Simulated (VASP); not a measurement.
Runs of VASP 6.6.1 on TePt. It takes space group F-43m (No. 216, cubic). Conventional cell: a = 6.490 Å, b = 6.490 Å, c = 6.490 Å, α = 90.00°, β = 90.00°, γ = 90.00°. Around Pt (site symmetry -43m) lie 4 Te at 2.81 Å. Te (site symmetry -43m) is surrounded by 4 Pt at 2.81 Å. Measurements of this composition are mostly on another form, of space group No. 166.

```tsv
task	level	spin	U	fixed moment (μB)	cell	k mesh	smearing	gap on the mesh (eV)	pressure (GPa)	moment (μB)
single point	PBEsol+U	non-collinear, random start, SOC	Pt d U = 6 eV	-	as given	5 × 5 × 5	gaussian 0.05 eV	-	(b)	0.00
single point	PBE	off	-	-	atoms moved at random, drawn with an rms of 0.05 Å	7 × 7 × 7	fermi-dirac 0.05 eV	none	-10.5	-
single point	r2SCAN+U	collinear, ferromagnetic start	Pt d U = 5 eV	-	as given	5 × 5 × 5	gaussian 0.05 eV	none	-13.1	0.20
single point	PBE	off	-	-	as given	7 × 7 × 7	fermi-dirac 0.05 eV	none	(a)	-
single point	r2SCAN+U	collinear, ferromagnetic start	Pt d U = 5 eV	2	as given	5 × 5 × 5	gaussian 0.05 eV	-	-8.7	2.00
```

Alike in all rows: potentials or basis VASP PAW PBE potentials, release 64 (Pt, Te); cutoff (eV) 520.

Question: Estimate the missing entries.

Answer: (a) -10.6; (b) -13.9.

Caveats: the PAW data sets were made with another functional, which shifts forces and pressure a little (some runs); the U is typed as a test and isn't derived for this compound (some runs); the moment is held away from its start (some runs); the total moment is fixed, so each spin has its own Fermi level (some runs).

A k mesh can miss the band edges, and rows without SOC leave out spin-orbit coupling on Pt, Te.

A gap of «none» marks a metal or a gap under the smearing width.

Wall time of the runs with 2 atoms in the input: PBE single point (2 runs), 11 to 69 s each on one MPI rank of Intel Xeon 6975P-C (Granite Rapids); r2SCAN+U single point (2 runs), 3.1 to 3.9 min each on one MPI rank of AMD EPYC 7R43 (Zen 3); PBEsol+U single point with spin-orbit coupling, 30 min on one MPI rank of AMD EPYC 7R43 (Zen 3). Launch command of the longest: `mpirun -np 1 vasp_ncl > vasp.out`. Each time covers all that its run computed. The hosts were shared with other jobs.
